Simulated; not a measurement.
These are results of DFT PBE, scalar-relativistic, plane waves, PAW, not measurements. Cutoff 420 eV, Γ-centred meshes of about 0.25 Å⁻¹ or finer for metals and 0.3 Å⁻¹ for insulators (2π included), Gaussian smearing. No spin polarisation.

Temperature and zero-point effects are left out.

Two relaxed structures of Lu3AlN4:

A. Space group I4/mmm (No. 139), tetragonal, a = 4.685 Å, c = 9.128 Å. Lu on a site of symmetry 4/mmm is surrounded by 6 N at 2.34–2.44 Å, 8 Lu at 3.27 Å and 4 Al at 3.31 Å; Lu on a site of symmetry -4m2 has 6 N at 2.28–2.35 Å, 4 Al at 3.27 Å and 8 Lu at 3.27–3.31 Å; Al has 2 N at 2.13 Å, 4 N at 2.34 Å and 12 Lu at 3.27–3.31 Å; around N on a site of symmetry mmm lie 4 Lu at 2.28–2.34 Å and 2 Al at 2.34 Å; around N on a site of symmetry 4mm lie 1 Al at 2.13 Å and 5 Lu at 2.35–2.44 Å.

B. Space group Pm-3m (No. 221), cubic, a = 4.655 Å. Lu has 6 N at 2.33 Å, 4 Al at 3.29 Å and 8 Lu at 3.29 Å; Al has 6 N at 2.33 Å and 12 Lu at 3.29 Å; around N on a site of symmetry m-3m lie 6 Lu at 2.33 Å; N on a site of symmetry 4/mmm is surrounded by 2 Al at 2.33 Å and 4 Lu at 2.33 Å.

Question: Which placement of the atoms is lower in energy, and by how much?

Answer: A is lower, by 30 meV/atom. The two share one framework of sites and differ in which element sits where. A has Lu and Al ordered on rock salt sites, space group I4/mmm (No. 139), 12.5 Å³/atom and a gap of 0.34 eV on its mesh; B has Lu and Al ordered on rock salt sites, space group Pm-3m (No. 221), 12.6 Å³/atom and no gap. Counting N atoms around Al and Lu (those within 1.25 times the shortest such distance or 1.15 times the sum of covalent radii; a plus sign parts nearer from farther groups; the shortest distance is added where it is long for a bond), A has Lu 6, Al 2+4 and B has Lu 6, Al 6 from 2.3 Å. Both come from trial cells of a structure search, whose lowest cell (R-3m, 12.3 Å³/atom) lies 71 meV/atom below the lower of the two.

Kohn–Sham gaps at this level usually fall short of measured ones. The zero gap of Pm-3m may come from the functional, which often closes small gaps, or the cell may be a true semimetal. Small gaps are read on the mesh alone, and bands can cross between its points. Cells relaxed within their symmetry can be saddle points.

Time and hardware: 3 of the runs behind this (PBE cell relaxation; inputs of 8 atoms) took 48 s to 7 min of wall time each, on one thread of AMD EPYC 7R43 (Zen 3). Launch command: `dft run input.yaml --threads 1 --pin off --max-ram 2560MiB --backend cpu --events-out ev --progress --plain --runs-dir out`. The hosts were shared with other jobs. The program was a development build.
